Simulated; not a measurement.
What DFT gives for YbBrO

```
CELL_PARAMETERS angstrom
3.94415 0.00000 0.00000
0.00000 3.94415 0.00000
0.00000 0.00000 6.65735
ATOMIC_POSITIONS crystal
Yb 0.00000 0.50000 0.18000
Yb 0.50000 0.00000 0.82000
O 0.00000 0.00000 0.00000
O 0.50000 0.50000 0.00000
Br 0.00000 0.50000 0.64000
Br 0.50000 0.00000 0.36000
```

Single point with PBE, no spin polarisation. Cutoff 420 eV, PAW datasets, 6×6×4 Γ-centred k mesh, fermi-dirac filling (width 0.1 eV).

Task: What happens at the Fermi level?

Result: It is a metal, with about 13 states/eV a cell as the mean within 0.25 eV of the Fermi level, mostly Yb f (64 %) and O p (25 %).

Task: Describe some of the short contacts.

Result: Yb–O at 2.31 Å: least valence density 0.41 e/Å³ and ELF 0.15 there. Br–Yb at 3.04 Å: least valence density 0.15 e/Å³ and ELF 0.10 there. Br–O at 3.10 Å: least valence density 0.11 e/Å³ and ELF 0.08 there. These are pseudo-fields; inside the PAW spheres they differ from the all-electron ones.

Task: How is the charge shared?

Result: Bader charges in e: Yb +1.91, Br -0.68, O -1.23. In the mean Yb gives up most and O takes most.

Task: Where is the largest force?

Result: The largest is on Yb1 (and as large on other atoms): 1.70 eV/Å, components (0.00, 0.00, -1.70). It makes 59° with the line to a nearest neighbour, O3 at 2.31 Å.

Task: Is it stable against the elements?

Result: -2.21 eV an atom against the elements' usual phases (free molecules for gases, crystals otherwise, with no correction for O₂ or N₂), so it is bound against them; other compounds may still compete. Relaxing would lower it.

Task: What does the stress say?

Result: The pressure is 2.8 GPa (compression positive), so with the atoms held at these fractions the cell would first expand; the forces are large, so a full relaxation may end otherwise. The principal stresses 1.6, 1.6, 5.0 GPa differ, so its shape would change too.

Origin: a known structure type with other elements, at an estimated volume, so it need not be a known compound. Caveats: no spin polarisation, so a magnetic state may lie lower; atoms or cell far from equilibrium; f levels without a U or exact exchange are poorly placed.

Time and hardware: the run behind this (6 atoms in its input) took 57 s of wall time on one thread (processor not recorded). The program was a development build.
